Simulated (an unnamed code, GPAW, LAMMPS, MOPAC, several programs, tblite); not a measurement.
**Many methods on one cell: NaI (honeycomb monolayer)**

NaI as a honeycomb monolayer, relaxed with r2SCAN in the unnamed code, was computed with several methods. In-plane lattice: a = 5.196 Å, b = 5.196 Å, γ = 120.0°; thickness between the outer nuclei 0.01 Å. Na is surrounded by 3 I at 3.00 Å; I is surrounded by 3 Na at 3.00 Å. Note: simulated data, non-magnetic, for a generated structure that need not be the stable one.

```
CELL_PARAMETERS angstrom
5.19559 0.00000 0.00000
-2.59779 4.49951 0.00000
0.00000 0.00000 24.60000
ATOMIC_POSITIONS crystal
Na 0.33333 0.66667 0.33316
I 0.66667 0.33333 0.33351
```
Two periodic directions, a and b.

Gaps and times are for a single point on this cell. Times are rough, from shared hosts (Arm Neoverse V1), and each method has its own mesh and cell size. PM6 (MOPAC), PM7 (MOPAC), GFN1-xTB (tblite), GFN2-xTB (tblite) treat a cluster of cells at its zone centre, which samples few k points: where these miss a band edge, the gap comes out too large for that reason alone. Gaps from k meshes are read at a limited set of points (mesh, symmetry points, PBE's band edges), so each method's own least gap may be somewhat smaller. Force fields have no electrons; where one was fitted to this phase, its volume and modulus reflect the fit. xTB and the PM methods were fitted mostly to molecules, and can miss a solid's gap by electronvolts. Minimal bases can be far off for gaps. GLLB-SC's gap includes the derivative discontinuity. d marks a direct gap, i an indirect one (no mark: not told apart).

| method | kind | gap (eV) | atoms computed | processor time |
| --- | --- | --- | --- | --- |
| PM7 (MOPAC) | semi-empirical | 13.31 | 8 | – |
| ffield.eim (LAMMPS) | force field | – | 2 | – |
| PM6 (MOPAC) | semi-empirical | 8.52 | 8 | – |
| GFN1-xTB (tblite) | tight binding | 3.09 | 8 | – |
| GFN2-xTB (tblite) | tight binding | 4.93 | 8 | – |
| light PBE (260 eV and a coarse mesh) | light plane-wave | 4.07 i | 2 | 3.4 s |
| PBE/single zeta (GPAW) | small basis | 3.84 i | 2 | – |
| PBE | semilocal | 4.08 i | 2 | 11 s |
| r2SCAN | semilocal | 4.86 i | 2 | 33 s |
| GLLB-SC (GPAW) | model potential | 8.95 | 2 | – |

Against r2SCAN (4.86 eV) and with closed or daggered gaps left aside, the nearest gap at the points sampled is that of GFN2-xTB (tblite) (+0.07 eV) and the farthest that of PM7 (MOPAC) (+8.45 eV). r2SCAN is only a yardstick of convenience: semilocal gaps usually lie below measured ones, which GLLB-SC and hybrids aim to mend.

Spin-orbit coupling is left out, which matters wherever the heavy atoms make up the band edges.
